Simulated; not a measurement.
**Polymorphs of Be3F2**

Computed with DFT PBE, scalar-relativistic, plane waves, PAW. All cells share a 420 eV cutoff and Γ-centred k meshes spaced at most about 0.3 Å⁻¹ (about 0.25 or finer for metals, 2π included). No spin polarisation.

The zero of energy is the elements' standard structures at the same level (F₂ as a molecule); no fitted shifts are applied.

These are static total energies at zero pressure. The comparison covers the computed candidates alone. Weakly bound directions are ill-defined at this level, which has no dispersion term (P-3m1, R-3m, R32, P6/mmm at 17.6 Å³/atom, P6/mmm at 15.7 Å³/atom and others), and this can change margins and order among such cells. Kohn–Sham gaps at this level usually fall short of measured ones.

Invented guesses were relaxed alike, and ends that match in structure were merged. ΔE counts from the first row. Coordination counts F atoms around Be (those within 1.25 times the shortest such distance or 1.15 times the sum of covalent radii; a plus sign parts nearer from farther groups; the shortest distance is added where it is long for a bond; a slash parts the counts of unlike sites). The ends were matched against large subsets of the Crystallography Open Database and the Materials Project, so a missing match doesn't prove that a structure is unreported.

| # | reached from | type and space group | atoms | Å³/atom | coordination | ΔE (meV/atom) | gap on mesh (eV) | in databases |
| --- | --- | --- | --- | --- | --- | --- | --- | --- |
| 1 | Mg2C3 type (C2/m), changed on relaxing | P-3m1 (No. 164) | 5 | 9.9 | Be 3/6 from 3.1 Å | 0 | 0.00 | no match |
| 2 | Sb2Te3 type (R-3m) | R-3m (No. 166) | 5 | 13.0 | Be 3/6+6 from 4.5 Å | 160 | 0.00 | no match |
| 3 | Ni3Se2 type (R32) | R32 (No. 155) | 5 | 10.8 | Be 2 | 516 | 0.00 | no match |
| 4 | random cell | P6/mmm (No. 191) | 5 | 17.6 | Be 4 from 2.3 Å | 915 | 1.47 | no match |
| 5 | random cell | P6/mmm (No. 191) | 5 | 15.7 | Be 2 | 1266 | 0.00 | no match |
| 6 | Zr3Cd2 type (Pmmm), changed on relaxing | P4/mmm (No. 123) | 5 | 15.8 | Be 2 from 2.0 Å/4 from 2.9 Å | 1648 | 0.00 | no match |
| 7 | Tl2F3 type (Pm-3m) | Pm-3m (No. 221) | 5 | 11.9 | Be 2 from 1.9 Å | 1727 | 0.00 | no match |

The lowest: Space group P-3m1 (No. 164), trigonal, a = 2.513 Å, c = 9.069 Å. Be on a site of symmetry 3m has 3 F at 1.71 Å and 3 Be at 2.37 Å; around Be on a site of symmetry -3m lie 6 Be at 2.37 Å and 6 Be at 2.51 Å; around F lie 3 Be at 1.71 Å. Its energy over the elements is −1.41 eV/atom. It lies below the elements, which doesn't yet make it stable against other compounds or structures. An observed structure of this formula, if there is one, may be missing.

Space group P-3m1 (No. 164). a = 2.513 Å, b = 2.513 Å, c = 9.069 Å, α = 90.00°, β = 90.00°, γ = 120.00°
```tsv
atom	site	symmetry	x	y	z
Be	2d	3m.	0.6667	0.3333	0.2940
Be	1b	-3m.	0.0000	0.0000	0.5000
F	2d	3m.	0.3333	0.6667	0.1935
```

The second: Space group R-3m (No. 166), trigonal, a = 2.479 Å, c = 36.762 Å. Around Be on a site of symmetry 3m lie 3 F at 1.69 Å; Be on a site of symmetry -3m is surrounded by 6 Be at 2.48 Å; F is surrounded by 3 Be at 1.69 Å. Counting F atoms around Be, the first has Be 3/6 from 3.1 Å and the second has Be 3/6+6 from 4.5 Å. Cells relaxed within their symmetry can be saddle points.

```yaml
crystal:
  lattice:
    - [1.23962, 0.71570, 12.25386]
    - [-1.23962, 0.71570, 12.25386]
    - [0.00000, -1.43139, 12.25386]
  atoms:
    - { symbol: Be, position: [0.80749, 0.80749, 0.80749] }
    - { symbol: Be, position: [0.19251, 0.19251, 0.19251] }
    - { symbol: Be, position: [0.00000, 0.00000, 0.00000] }
    - { symbol: F, position: [0.55028, 0.55028, 0.55028] }
    - { symbol: F, position: [0.44972, 0.44972, 0.44972] }
```

Some structure types and database cells were kept out of the candidates from the start, so a known form may be missing.
